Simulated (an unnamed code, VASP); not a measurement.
Two plane-wave programs on TiC

INCAR

```
ALGO = Normal
EDIFF = 1E-7
EDIFFG = -0.005
ENCUT = 600
GGA = PE
IBRION = 2
ISIF = 3
ISMEAR = -1
LASPH = T
LCHARG = F
LREAL = F
LWAVE = F
NELM = 80
NSW = 100
PREC = Accurate
SIGMA = 0.03
```

Contents of KPOINTS:

```
k-points
0
Gamma
  14 14 14
```

File POSCAR:

```
TiC
1.0
    0.0000000000      2.2322827293      2.2322827293
    2.2322827293      0.0000000000      2.2322827293
    2.2322827293      2.2322827293      0.0000000000
Ti C
1 1
Direct
    0.0000000000      0.0000000000      0.0000000000
    0.5000000000      0.5000000000      0.5000000000
```

Input for the unnamed code:

```yaml
crystal:
  lattice:
    - [0.0, 2.2322827293, 2.2322827293]
    - [2.2322827293, 0.0, 2.2322827293]
    - [2.2322827293, 2.2322827293, 0.0]
  atoms:
    - { symbol: Ti, position: [0.0, 0.0, 0.0] }
    - { symbol: C, position: [0.5, 0.5, 0.5] }
kpoints:
  mp_grid: { grid: [14, 14, 14] }
scf:
  occupations: { method: fermi_dirac, width: 0.03 }
hamiltonian:
  xc: pbe
  pseudopotentials: { kind: paw }
output:
  forces: true
  stress: true
relax:
  f_tol: 0.005
  max_steps: 80
  cell: {}
```

Alike in both runs: task relaxation of cell and atoms; functional PBE; k mesh 14 × 14 × 14; occupations fermi-dirac, width 0.03 eV; no spin polarisation.

|  | VASP | unnamed code |
| --- | --- | --- |
| version | VASP 6.6.1 | unnamed code |
| potentials or method | VASP PAW PBE potentials, release 64 (Ti_sv, C) | PAW with the unnamed code's default frozen-core files, scalar-relativistic |
| plane-wave cutoff (eV) | 600 | 420 |
| valence electrons in the cell | 16 | 16 |

```csv
,VASP,unnamed code,unnamed code less VASP
relaxed volume (Å³/atom),10.17,10.17,-0.005
relaxed cell length with the largest relative difference (Å),3.064,3.064,-0.0004
energy change over the relaxation (meV/atom),-60,-60,-0.6
```
